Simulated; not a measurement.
The calculation used DFT PBE, scalar-relativistic, plane waves, PAW. All cells share a 420 eV cutoff and Γ-centred k meshes spaced at most about 0.3 Å⁻¹ (about 0.25 or finer for metals, 2π included). No spin polarisation.

Temperature and zero-point effects are left out.

Two forms of Al₃GaIr were relaxed alike.

A.

```xyz
5
Lattice="4.7687 0.0000 0.0000 0.0000 4.7687 0.0000 0.0000 0.0000 4.7687" Properties=species:S:1:pos:R:3 pbc="T T T"
Al    2.3844    0.0000    0.0000
Al    0.0000    2.3844    0.0000
Al    0.0000    0.0000    2.3844
Ga    2.3844    2.3844    2.3844
Ir    0.0000    0.0000    0.0000
```

B.

```xyz
5
Lattice="4.0500 -2.0411 0.0000 4.0500 2.0411 0.0000 -0.5417 0.0000 5.1178" Properties=species:S:1:pos:R:3 pbc="T T T"
Al    7.9277    0.0000    0.4013
Al    2.6795    0.0000    3.2270
Al    5.1530    0.0000    1.7028
Ga    5.1480    0.0000    4.2000
Ir    2.3157    0.0000    0.7045
```

Question: Which is lower in energy, and by how much?

Answer: B is lower, by 289 meV/atom. A has the antiperovskite type, space group Pm-3m (No. 221), 21.7 Å³/atom and no gap on its mesh; B has space group Cm (No. 8), 16.9 Å³/atom and no gap. Counting all near atoms (those within 1.25 times the shortest distance at each site; a plus sign parts nearer from farther groups; a slash parts the counts of unlike sites), A has Al 2, Ga 12+8, Ir 6 and B has Al 6+3/10/11, Ga 10, Ir 10. The denser one is the lower, and pressure would at first widen the difference. Origin: A, invented; B, invented, then shaken at random and relaxed again.

Spin–orbit coupling, which can matter for Ir, is left out. Cells relaxed within their symmetry can be saddle points.
